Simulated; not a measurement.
Level of theory: DFT PBE, scalar-relativistic, plane waves, PAW. Settings: cutoff 420 eV, Γ-centred meshes spaced at most about 0.3 Å⁻¹, and about 0.25 Å⁻¹ or finer for metals (2π included), Gaussian smearing. No spin polarisation.

All energies are static (0 K, no zero-point motion).

Two forms of Na2ZrO2 were relaxed alike.

A.

```cif
data_structure
_symmetry_space_group_name_H-M 'Cmmm'
_symmetry_Int_Tables_number 65
_cell_length_a 3.3325
_cell_length_b 16.1880
_cell_length_c 3.2889
_cell_angle_alpha 90.000
_cell_angle_beta 90.000
_cell_angle_gamma 90.000
_cell_volume 177.43
loop_
_atom_site_label
_atom_site_type_symbol
_atom_site_symmetry_multiplicity
_atom_site_Wyckoff_symbol
_atom_site_fract_x
_atom_site_fract_y
_atom_site_fract_z
_atom_site_occupancy
Na1 Na 4 j 0.00000 0.34777 0.50000 1
Zr1 Zr 2 a 0.00000 0.00000 0.00000 1
O1 O 4 i 0.50000 0.37752 0.00000 1
```

B.

```cif
data_structure
_symmetry_space_group_name_H-M 'I4/mmm'
_symmetry_Int_Tables_number 139
_cell_length_a 3.3927
_cell_length_b 3.3927
_cell_length_c 13.7230
_cell_angle_alpha 90.000
_cell_angle_beta 90.000
_cell_angle_gamma 90.000
_cell_volume 157.96
loop_
_atom_site_label
_atom_site_type_symbol
_atom_site_symmetry_multiplicity
_atom_site_Wyckoff_symbol
_atom_site_fract_x
_atom_site_fract_y
_atom_site_fract_z
_atom_site_occupancy
Na1 Na 4 e 0.50000 0.50000 0.17915 1
Zr1 Zr 2 a 0.00000 0.00000 0.00000 1
O1 O 4 e 0.50000 0.50000 0.35566 1
```

Problem. Which would you expect to be lower, and how large is the difference?

Solution. B is lower, by 85 meV/atom. A has space group Cmmm (No. 65), 17.7 Å³/atom and no gap on its mesh; B has space group I4/mmm (No. 139), 15.8 Å³/atom and no gap. Counting O atoms around Na and Zr (those within 1.25 times the shortest such distance or 1.15 times the sum of covalent radii, 1.27 where that leaves under three), A has Na 4, Zr 2 and B has Na 5, Zr 2. The denser one is the lower, and pressure would at first widen the difference. In A, Na has 4 O at 2.39 Å, 4 Na at 3.29–3.33 Å and 4 Zr at 3.40 Å; Zr has 2 O at 1.98 Å, 4 Zr at 3.29–3.33 Å and 8 Na at 3.40 Å; O has 1 Zr at 1.98 Å and 4 Na at 2.39 Å. In B, Na has 5 O at 2.42–2.45 Å, 4 Na at 3.09 Å, 4 Na at 3.39 Å and 4 Zr at 3.44 Å; Zr has 2 O at 1.98 Å, 4 Zr at 3.39 Å and 8 Na at 3.44 Å; around O lie 1 Zr at 1.98 Å and 5 Na at 2.42–2.45 Å. Both come from invented guesses. The lowest form computed isn't among them: it has space group P-3m1 (No. 164), 15.9 Å³/atom and lies 245 meV/atom below the best shown.

Cells relaxed within their symmetry can be saddle points. Some types were kept out of the candidates beforehand, so the set may lack a known form.
